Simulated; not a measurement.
## What a trial cell of CoPd relaxes into

Theory: DFT PBE, scalar-relativistic, plane waves, PAW. Cutoff 420 eV, Γ-centred k mesh, Gaussian smearing, collinear spin, first started from parallel moments.

The start puts CoPd on the CoSn structure type (P6/mmm, No. 191), with Pd in place of Sn, at a guessed volume.

```
CELL_PARAMETERS angstrom
4.83652 0.00000 0.00000
-2.41826 4.18855 0.00000
0.00000 0.00000 3.90219
ATOMIC_POSITIONS crystal
Co 0.50000 0.00000 0.00000
Co 0.50000 0.50000 0.00000
Co 0.00000 0.50000 0.00000
Pd 0.00000 0.00000 0.00000
Pd 0.33333 0.66667 0.50000
Pd 0.66667 0.33333 0.50000
```

Steps on the 6×6×4 mesh (6 atoms). 7 of 7 steps are shown, and the free energy counts from the last. Trial steps that were taken back and renewals of the plane-wave basis can be among the rows.

```csv
step,ΔF (meV/atom),V (Å³/atom),P (GPa)
1,221.3,13.18,32.02
2,41.2,14.43,10.32
3,8.6,15.12,1.91
4,6.5,15.30,-0.12
5,0.5,15.30,0.78
6,0.0,15.38,0.14
7,0.0,15.38,0.13
```

A final relaxation ran on a 12×12×10 mesh. The relaxed crystal, P6/mmm (No. 191):

```
Co Pd
1.0
     4.98224    0.00000    0.00000
    -2.49112    4.31475    0.00000
     0.00000    0.00000    4.30251
Co Pd
3 3
Direct
  0.50000 0.00000 0.00000
  0.50000 0.50000 0.00000
  0.00000 0.50000 0.00000
  0.00000 0.00000 0.00000
  0.33333 0.66667 0.50000
  0.66667 0.33333 0.50000
```

| Property | Result |
| --- | --- |
| Volume per atom | 15.42 Å³ |
| Density | 8.91 g/cm³ |
| Energy over the elements | 0.38 eV/atom |
| Gap on the 12×12×10 mesh | 0 eV (a metal) |
| Net moment per atom | 1.13 μB |
| Largest site moment | 1.96 μB |

Formation energies are uncorrected and refer to the elements' standard structures at the same level.

The final run used a 12×12×10 mesh on its 6-atom cell and 0.10 eV smearing. The k mesh leaves about 4 meV/atom of noise in metals.

A structure relaxed within its symmetry needn't be a true minimum.

Cost: 3 runs of about 7.4 core-minutes in all, on Intel Xeon 6975P-C (Granite Rapids) (shared hosts).